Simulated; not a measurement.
Method: DFT PBE, scalar-relativistic, plane waves, PAW. All cells share a 420 eV cutoff and Γ-centred k meshes spaced at most about 0.3 Å⁻¹ (about 0.25 or finer for metals, 2π included). No spin polarisation.

All energies are static (0 K, no zero-point motion).

**Question.** Which of these relaxed structures of LuSc is the lowest in energy?
A.

```cif
data_structure
_symmetry_space_group_name_H-M 'P4/mmm'
_symmetry_Int_Tables_number 123
_cell_length_a 3.3700
_cell_length_b 3.3700
_cell_length_c 4.7143
_cell_angle_alpha 90.000
_cell_angle_beta 90.000
_cell_angle_gamma 90.000
_cell_volume 53.54
loop_
_atom_site_label
_atom_site_type_symbol
_atom_site_symmetry_multiplicity
_atom_site_Wyckoff_symbol
_atom_site_fract_x
_atom_site_fract_y
_atom_site_fract_z
_atom_site_occupancy
Lu1 Lu 1 d 0.50000 0.50000 0.50000 1
Sc1 Sc 1 a 0.00000 0.00000 0.00000 1
```

B.

```cif
data_structure
_symmetry_space_group_name_H-M 'P-6m2'
_symmetry_Int_Tables_number 187
_cell_length_a 3.4193
_cell_length_b 3.4193
_cell_length_c 5.3040
_cell_angle_alpha 90.000
_cell_angle_beta 90.000
_cell_angle_gamma 120.000
_cell_volume 53.70
loop_
_atom_site_label
_atom_site_type_symbol
_atom_site_symmetry_multiplicity
_atom_site_Wyckoff_symbol
_atom_site_fract_x
_atom_site_fract_y
_atom_site_fract_z
_atom_site_occupancy
Lu1 Lu 1 e 0.66667 0.33333 0.00000 1
Sc1 Sc 1 b 0.00000 0.00000 0.50000 1
```

**Answer.** B. The other, A, lies 40 meV/atom higher. Forms: B P-6m2; A CuAu (L1_0) type, P4/mmm. Counting all near atoms (those within 1.25 times the shortest distance at each site): B has Lu 12, Sc 12; A has Lu 12, Sc 12. Both come from invented guesses. The lowest form computed isn't among them: it has the AuCd (B19) type, space group Pmma (No. 51), 26.8 Å³/atom and lies 5 meV/atom below the best shown.

Cells relaxed within their symmetry can be saddle points. Some structure types and database cells were kept out of the candidates from the start, so a known form may be missing.
